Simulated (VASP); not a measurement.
# Input and output of a VASP PBE single-point calculation on GaSb (strained wurtzite)

INCAR

```
NSW = 0
ISIF = 2
LCHARG = .FALSE.
IBRION = -1
LREAL = .FALSE.
EDIFF = 1E-7
LWAVE = .FALSE.
ISMEAR = -1
NELM = 120
SIGMA = 0.02
GGA = PE
ENCUT = 520
NBANDS = 26
PREC = Accurate
LASPH = .TRUE.
```

KPOINTS

```
KPOINTS created by Atomic Simulation Environment
0
Gamma
12 12 4
0 0 0
```

KPOINTS_OPT

```
special points
7
Reciprocal
0.0000000000 0.0000000000 0.0000000000 1
0.5000000000 0.0000000000 0.0000000000 1
0.3333333333 0.3333333333 0.0000000000 1
0.0000000000 0.0000000000 0.5000000000 1
0.5000000000 0.0000000000 0.5000000000 1
0.3333333333 0.3333333333 0.5000000000 1
0.0000000000 0.0000000000 -0.0455730000 1
```

POSCAR

```
Ga Sb
 1.0000000000000000
     4.3236387970057795    0.0000000000000000    0.0000000000000000
    -2.1618193985028897    3.7443810349949946    0.0000000000000000
     0.0000000000000000    0.0000000000000000    6.9775601419999997
 Ga  Sb
   2   2
Cartesian
  0.0000000000000001  2.4962540233299957 -0.0064248021783488
  2.1618193985028897  1.2481270116649978  3.4823552688216517
  0.0000000000000001  2.4962540233299957  2.6230098554283487
  2.1618193985028897  1.2481270116649978  6.1117899264283482
```

VASP ran with the recommended PBE PAW datasets (36 valence electrons in the cell).

Command

```
mpirun -np 1 vasp_std
```

From OUTCAR

```
k-points           NKPTS =     57   k-points in BZ     NKDIM =     57   number of bands    NBANDS=     26

   NELECT =      36.0000    total number of electrons

   dimension x,y,z NGX =    32 NGY =   32 NGZ =   54
   dimension x,y,z NGXF=    64 NGYF=   64 NGZF=  108

  energy-cutoff  :      520.00
  volume of cell :      112.96
      direct lattice vectors                 reciprocal lattice vectors
     4.323638797  0.000000000  0.000000000     0.231286665  0.133533419  0.000000000
    -2.161819399  3.744381035  0.000000000     0.000000000  0.267066837  0.000000000
     0.000000000  0.000000000  6.977560142     0.000000000  0.000000000  0.143316572

 k-points in reciprocal lattice and weights: KPOINTS created by Atomic Simulation Env
   0.00000000  0.00000000  0.00000000       0.002
   0.08333333 -0.00000000  0.00000000       0.010
   0.16666667 -0.00000000  0.00000000       0.010
   0.25000000 -0.00000000  0.00000000       0.010
   0.33333333  0.00000000  0.00000000       0.010
   0.41666667 -0.00000000  0.00000000       0.010
   0.50000000 -0.00000000  0.00000000       0.005
   0.08333333  0.08333333  0.00000000       0.010
   ...

 E-fermi :   5.0831

 k-point     1 :       0.0000    0.0000    0.0000
  band No.  band energies     occupation
      1     -10.0914      2.00000
      2     -10.0591      2.00000
      3     -10.0576      2.00000
      4     -10.0576      2.00000
      5     -10.0495      2.00000
      6     -10.0495      2.00000
      7     -10.0106      2.00000
      8     -10.0106      2.00000
      9     -10.0050      2.00000
     10     -10.0050      2.00000
     11      -6.5728      2.00000
     12      -4.8415      2.00000
     13      -1.4040      2.00000
     14       3.7072      2.00000
     15       3.7072      2.00000
     16       5.0159      1.93292
     17       5.0508      1.66772
     18       5.0743      1.21546
     19       5.0743      1.21543
     20       5.2632      0.00025
     21       7.5445      0.00000
     22       7.5445      0.00000
     23       8.1311      0.00000
     24       9.4737      0.00000
     25       9.4737      0.00000
     26      10.6493      0.00000

 k-point     2 :       0.0833   -0.0000    0.0000
  band No.  band energies     occupation
      1     -10.0925      2.00000
      2     -10.0602      2.00000
      3     -10.0578      2.00000
      4     -10.0567      2.00000
      5     -10.0485      2.00000
      6     -10.0484      2.00000
      7     -10.0109      2.00000
      8     -10.0106      2.00000
      9     -10.0055      2.00000
     10     -10.0048      2.00000
     11      -6.5090      2.00000
     12      -4.7854      2.00000
     13      -1.3883      2.00000
     14       3.0098      2.00000
     15       3.5666      2.00000
     16       3.9733      2.00000
     17       4.8924      1.99986
     18       4.9649      1.99459
     19       5.6847      0.00000
     20       6.1386      0.00000
     21       7.5448      0.00000
     22       7.7165      0.00000
     23       8.2900      0.00000
     24       9.4563      0.00000
     25       9.7383      0.00000
     26      11.0009      0.00000

 k-point     3 :       0.1667   -0.0000    0.0000
  band No.  band energies     occupation
      1     -10.0954      2.00000
      2     -10.0658      2.00000
      3     -10.0558      2.00000
      4     -10.0544      2.00000
      5     -10.0457      2.00000
      6     -10.0456      2.00000
      7     -10.0120      2.00000
      8     -10.0107      2.00000
      9     -10.0067      2.00000
     10     -10.0044      2.00000
     11      -6.3205      2.00000
     12      -4.6237      2.00000
     13      -1.3692      2.00000
     14       2.0324      2.00000
     15       2.7505      2.00000
     16       3.2431      2.00000
     17       4.5289      2.00000
     18       4.6880      2.00000
     19       6.1558      0.00000
     20       6.7640      0.00000
     21       7.9411      0.00000
     22       8.1274      0.00000
     23       8.4756      0.00000
     24       9.8835      0.00000
     25      10.4329      0.00000
     26      10.5035      0.00000

 k-point     4 :       0.2500   -0.0000    0.0000
  band No.  band energies     occupation
      1     -10.0991      2.00000
      2     -10.0735      2.00000
      3     -10.0530      2.00000
      4     -10.0516      2.00000
      5     -10.0421      2.00000
      6     -10.0418      2.00000
      7     -10.0135      2.00000
      8     -10.0104      2.00000
      9     -10.0083      2.00000
     10     -10.0038      2.00000
     11      -6.0181      2.00000
     12      -4.3837      2.00000
     13      -1.4348      2.00000
     14       1.2990      2.00000
     15       1.5925      2.00000
     16       2.8889      2.00000
     17       4.0020      2.00000
     18       4.3616      2.00000
     19       6.1142      0.00000
     20       6.9820      0.00000
     21       8.4974      0.00000
     22       8.5201      0.00000
     23       8.7248      0.00000
     24      10.3198      0.00000
     25      10.9783      0.00000
     26      11.3880      0.00000

 k-point     5 :       0.3333    0.0000    0.0000
  band No.  band energies     occupation
      1     -10.1026      2.00000
      2     -10.0813      2.00000
      3     -10.0505      2.00000
      4     -10.0490      2.00000
      5     -10.0386      2.00000
      6     -10.0380      2.00000
      7     -10.0152      2.00000
      8     -10.0098      2.00000
      9     -10.0097      2.00000
     10     -10.0031      2.00000
     11      -5.6271      2.00000
     12      -4.1381      2.00000
     13      -1.6457      2.00000
     14       0.5363      2.00000
     15       1.0159      2.00000
     16       2.5950      2.00000
     17       3.4266      2.00000
     18       4.0810      2.00000
     19       5.9608      0.00000
     20       6.9528      0.00000
     21       8.6023      0.00000
     22       8.7122      0.00000
     23       9.0088      0.00000
     24      11.1612      0.00000
     25      11.5330      0.00000
     26      11.7602      0.00000

 k-point     6 :       0.4167   -0.0000    0.0000
  band No.  band energies     occupation
      1     -10.1048      2.00000
      2     -10.0872      2.00000
      3     -10.0487      2.00000
      4     -10.0474      2.00000
      5     -10.0361      2.00000
      6     -10.0353      2.00000
      7     -10.0164      2.00000
      8     -10.0108      2.00000
      9     -10.0088      2.00000
     10     -10.0026      2.00000
     11      -5.2159      2.00000
     12      -4.0314      2.00000
     13      -1.8125      2.00000
     14      -0.2851      2.00000
     15       1.0526      2.00000
     16       2.4057      2.00000
     17       2.9313      2.00000
     18       3.8972      2.00000
     19       5.8301      0.00000
     20       6.8704      0.00000
     21       8.5979      0.00000
     22       8.7558      0.00000
     23       9.3132      0.00000
     24      10.9632      0.00000
     25      11.8682      0.00000
     26      12.6143      0.00000

 k-point     7 :       0.5000   -0.0000    0.0000
  band No.  band energies     occupation
      1     -10.1055      2.00000
      2     -10.0894      2.00000
      3     -10.0481      2.00000
      4     -10.0468      2.00000
      5     -10.0352      2.00000
      6     -10.0343      2.00000
      7     -10.0169      2.00000
      8     -10.0111      2.00000
      9     -10.0085      2.00000
     10     -10.0024      2.00000
     11      -4.9959      2.00000
     12      -4.0670      2.00000
     13      -1.8047      2.00000
     14      -0.6553      2.00000
     15       1.1332      2.00000
     16       2.3407      2.00000
     17       2.7135      2.00000
     18       3.8338      2.00000
     19       5.7803      0.00000
     20       6.8339      0.00000
     21       8.5681      0.00000
     22       8.7577      0.00000
     23       9.5982      0.00000
     24      10.5577      0.00000
     25      12.2477      0.00000
     26      12.4579      0.00000

 k-point     8 :       0.0833    0.0833    0.0000
  band No.  band energies     occupation
      1     -10.0945      2.00000
      2     -10.0640      2.00000
      3     -10.0564      2.00000
      4     -10.0551      2.00000
      5     -10.0466      2.00000
      6     -10.0465      2.00000
      7     -10.0115      2.00000
      8     -10.0109      2.00000
      9     -10.0062      2.00000
     10     -10.0046      2.00000
     11      -6.3828      2.00000
     12      -4.6763      2.00000
     13      -1.3703      2.00000
     14       2.3124      2.00000
     15       3.0542      2.00000
     16       3.3044      2.00000
     17       4.6702      2.00000
     18       4.7081      2.00000
     19       6.2827      0.00000
     20       6.5974      0.00000
     21       7.5731      0.00000
     22       8.1179      0.00000
     23       8.5592      0.00000
     24       9.4075      0.00000
     25      10.3681      0.00000
     26      10.7683      0.00000

 ...

  Total        1.7371673      1.7371673      3.1839179      0.0000000      0.0000000      0.0000000
  in kB       24.6387793     24.6387793     45.1584906      0.0000000      0.0000000      0.0000000
  external PRESSURE =      31.4786830 kB  Pullay stress =       0.0000000 kB

 POSITION                                       TOTAL-FORCE (eV/Angst)
 -----------------------------------------------------------------------------------
      0.00000      2.49625      6.97114         0.000000      0.000000     -0.020158
      2.16182      1.24813      3.48236        -0.000000      0.000000     -0.020158
      0.00000      2.49625      2.62301        -0.000000      0.000000      0.020158
      2.16182      1.24813      6.11179        -0.000000      0.000000      0.020158
 -----------------------------------------------------------------------------------
    total drift:                               -0.000000     -0.000000      0.000081

  FREE ENERGIE OF THE ION-ELECTRON SYSTEM (eV)
  ---------------------------------------------------
  free  energy   TOTEN  =       -14.6192395379 eV

  energy  without entropy=      -14.6190964262  energy(sigma->0) =      -14.61916798
```

```yaml
gap_between_bands_v_and_c: "-0.01 eV (bands overlap: a metal)"
least_direct_gap: 0.00 eV
pressure: 3.1 GPa
largest_force: 0.02 eV/Å
```

Band v is the last that the valence electrons fill when counted band by band, and c is the next.

The run took about 2.4 min on one core of a shared host (Intel Xeon Platinum 8488C) and held 0.38 GiB at most.
